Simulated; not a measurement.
Level of theory: DFT PBE, scalar-relativistic, plane waves, PAW. All cells share a 420 eV cutoff and Γ-centred k meshes spaced about 0.3 Å⁻¹ or finer (0.25 for metals, 2π included). No spin polarisation.

All energies are static (0 K, no zero-point motion).

Two forms of Zn₂Cl were relaxed alike.

A.

```cif
data_structure
_symmetry_space_group_name_H-M 'I4_1/amd:1'
_symmetry_Int_Tables_number 141
_cell_length_a 4.9825
_cell_length_b 4.9825
_cell_length_c 10.5771
_cell_angle_alpha 90.000
_cell_angle_beta 90.000
_cell_angle_gamma 90.000
_cell_volume 262.58
loop_
_atom_site_label
_atom_site_type_symbol
_atom_site_symmetry_multiplicity
_atom_site_Wyckoff_symbol
_atom_site_fract_x
_atom_site_fract_y
_atom_site_fract_z
_atom_site_occupancy
Zn1 Zn 8 e 0.00000 0.50000 0.38737 1
Cl1 Cl 4 b 0.50000 0.00000 0.25000 1
```

B.

```cif
data_structure
_symmetry_space_group_name_H-M 'Cmcm'
_symmetry_Int_Tables_number 63
_cell_length_a 11.3477
_cell_length_b 6.9642
_cell_length_c 3.2174
_cell_angle_alpha 90.000
_cell_angle_beta 90.000
_cell_angle_gamma 90.000
_cell_volume 254.27
loop_
_atom_site_label
_atom_site_type_symbol
_atom_site_symmetry_multiplicity
_atom_site_Wyckoff_symbol
_atom_site_fract_x
_atom_site_fract_y
_atom_site_fract_z
_atom_site_occupancy
Zn1 Zn 8 g 0.17816 0.84242 0.25000 1
Cl1 Cl 4 c 0.50000 0.24952 0.75000 1
```

Question: Which form is favoured at zero pressure, and by what margin per atom?

Answer: B is lower, by 73 meV/atom. A has space group I4_1/amd (No. 141), 21.9 Å³/atom and no gap on its mesh; B has space group Cmcm (No. 63), 21.2 Å³/atom and no gap. Counting Cl atoms around Zn (those within 1.25 times the shortest such distance or 1.15 times the sum of covalent radii; the shortest distance is added where it is long for a bond), A has Zn 2 from 2.8 Å and B has Zn 2 from 2.7 Å. The denser one is the lower, and pressure would at first widen the difference. In A, Zn is surrounded by 2 Zn at 2.50 Å, 2 Cl at 2.76 Å and 1 Zn at 2.91 Å; Cl is surrounded by 4 Zn at 2.76 Å. In B, Zn is surrounded by 4 Zn at 2.63–2.72 Å and 2 Cl at 2.66 Å; around Cl lie 4 Zn at 2.66 Å. Both come from trial cells of a structure search, whose lowest cell (P2_1, 21.1 Å³/atom) lies 81 meV/atom below the lower of the two.

Cells relaxed within their symmetry can be saddle points. Some structure types and database cells were kept out of the candidates from the start, so a known form may be missing.

Time and hardware: 3 of the runs behind this (PBE cell relaxation; inputs of 6 atoms) took 2 to 6.8 min of wall time each, on one thread of Arm Neoverse V1. Launch command: `dft run input.yaml --threads 1 --pin off --max-ram 2560MiB --backend cpu --events-out ev --progress --plain --runs-dir out`. The hosts were shared, and the program was a development build.
